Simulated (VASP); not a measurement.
# Si: partial densities of the band edges

Si, Fd-3m (no. 227), 2 atoms in the cell. PBEsol, partial densities of the band edges; PAW potentials Si (PBE set).

## Input

INCAR.step1:
```
SYSTEM = Si
PREC = Accurate
ENCUT = 750
EDIFF = 1E-7
ISMEAR = 0
SIGMA = 0.02
LASPH = .True.
LREAL = .False.
ALGO = Normal
NELM = 120
LWAVE = .True.
LCHARG = .False.
NBANDS = 11
KPAR = 2
GGA = PS
ISYM = -1
```

INCAR.step2, as INCAR.step1 but for:
```
- LWAVE = .True.
- KPAR = 2
+ ISTART = 1
+ LWAVE = .False.
+ LPARD = .True.
+ IBAND = 2 3 4
+ KPUSE = 1
```

INCAR.step3, as INCAR.step2 but for:
```
- IBAND = 2 3 4
- KPUSE = 1
+ IBAND = 5
+ KPUSE = 25
```

INCAR.step4, as INCAR.step3 but for:
```
- IBAND = 5
- KPUSE = 25
+ NBMOD = -2
+ EINT = 4.7215 5.7225
```

INCAR.step5, as INCAR.step4 but for:
```
- NBMOD = -2
- EINT = 4.7215 5.7225
+ IBAND = 4 5
+ LSEPB = .True.
```

KPOINTS:
```
Automatic mesh
0
Gamma
  7 7 7
  0 0 0
```

POSCAR:
```
Si
1.0
    0.0000000000      2.7218511865      2.7218511865
    2.7218511865      0.0000000000      2.7218511865
    2.7218511865      2.7218511865      0.0000000000
Si
2
Direct
    0.5000000000      0.5000000000      0.5000000000
    0.7500000000      0.7500000000      0.7500000000
```

Commands (each step's output is kept before the next begins):
```
cat potpaw_PBE.64/Si/POTCAR > POTCAR
cp INCAR.step1 INCAR
mpirun -np 2 vasp_std > vasp.out
cp INCAR.step2 INCAR
mpirun -np 1 vasp_std > vasp.out
mv PARCHG PARCHG.valence_top
cp INCAR.step3 INCAR
mpirun -np 1 vasp_std > vasp.out
mv PARCHG PARCHG.conduction_bottom
cp INCAR.step4 INCAR
mpirun -np 1 vasp_std > vasp.out
mv PARCHG PARCHG.top_1_eV_of_the_valence_band
cp INCAR.step5 INCAR
mpirun -np 1 vasp_std > vasp.out
```

## Result

- Evenness of the valence-top density ((∫n)²/(V∫n²)): 0.449
- Evenness of the conduction-bottom density ((∫n)²/(V∫n²)): 0.710

Partial densities: electrons in the cell, share (%) of each element's nearest-atom cells, and how evenly the density fills the cell ((∫n)² over volume times ∫n²; 100 for an even density):

| Density of | Electrons | Si | Evenness (%) |
|---|---|---|---|
| valence top | 6.000 | 100.0 | 44.9 |
| conduction bottom | 2.000 | 100.0 | 71.0 |
| top 1 eV of the valence band | 0.484 | 100.0 | 52.5 |

Density midway between the nearest atoms of each pair of elements (e/Å³):

| Density of | Bond |
|---|---|
| valence top | Si-Si (2.36 Å): 0.7620 |
| conduction bottom | Si-Si (2.36 Å): 0.0163 |
| top 1 eV of the valence band | Si-Si (2.36 Å): 0.0507 |

VASP 6.6.1 took 78 s on 2 cores (Intel Xeon 6975P-C (Granite Rapids)), a shared host.
